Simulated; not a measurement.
**ZrS2: a single-point run**

Wanted: a converged single-point run for ZrS2, and a check of what comes out. The structure is shown as the input types it. The cell is built on a prototype (fluorite) and needn't be the phase found in nature.

Computed with an electronic-structure code (density functional or hybrid calculation with the settings of its input, plane waves (as first typed), unless a step's input says otherwise).

4 further runs of the same task are left out: 2 for a known fault of the program, 2 that didn't finish.

## (1) The structure to begin with

It takes space group Fm-3m (No. 225, cubic). The conventional cell has a = 6.257 Å, b = 6.257 Å, c = 6.257 Å, α = 90.00°, β = 90.00°, γ = 90.00°. Zr (site symmetry m-3m) is surrounded by 8 S at 2.71 Å. Around S (site symmetry -43m) lie 4 Zr at 2.71 Å.

Structure file:

```cif
data_structure
_symmetry_space_group_name_H-M 'Fm-3m'
_symmetry_Int_Tables_number 225
_cell_length_a 6.2567
_cell_length_b 6.2567
_cell_length_c 6.2567
_cell_angle_alpha 90.000
_cell_angle_beta 90.000
_cell_angle_gamma 90.000
_cell_volume 244.93
loop_
_atom_site_label
_atom_site_type_symbol
_atom_site_symmetry_multiplicity
_atom_site_Wyckoff_symbol
_atom_site_fract_x
_atom_site_fract_y
_atom_site_fract_z
_atom_site_occupancy
Zr1 Zr 4 a 0.00000 0.00000 0.00000 1
S1 S 8 c 0.25000 0.75000 0.75000 1
```

## (2) The run

The input, input.yaml:

```yaml
crystal:
  lattice:
    - [0.0, 3.1283643895, 3.1283643895]
    - [3.1283643895, 0.0, 3.1283643895]
    - [3.1283643895, 3.1283643895, 0.0]
  atoms:
    - { symbol: Zr, position: [0.0, 0.0, 0.0] }
    - { symbol: S, position: [0.25, 0.25, 0.25] }
    - { symbol: S, position: [0.75, 0.75, 0.75] }
kpoints:
  mp_grid: { grid: [6, 6, 6] }
hamiltonian:
  xc: r2scan
scf:
  occupations: { method: fermi_dirac, width: 0.02 }
  n_extra_bands: 4
  max_iter: 72
output:
  forces: true
  stress: true
  eigenvalues: true
basis:
  ecutwfc: 40
```

On the command line:

```console
$ dft run input.yaml --threads 4 --pin off --max-ram 3686MiB --backend cpu --events-out ev --progress --plain --runs-dir out
```

**Question.** How will this run end, and is anything wrong with its input?

The run converged and reported no error, with warnings (cutoff below recommended). It gives a pressure of -590 GPa, which is large.

The suspect setting: basis.ecutwfc is 40. With so few plane waves the basis is incomplete by a wide margin. The potentials' recommended cutoff is 500 eV.

To check: delete basis.ecutwfc (the default then holds).

Of two timed runs behind this (inputs of 3 atoms), the shorter took 0.36 s of wall time and the longer 1.4 s, on 4 threads (processor not recorded). For example: r2SCAN single point, 1.4 s. The program was a development build.
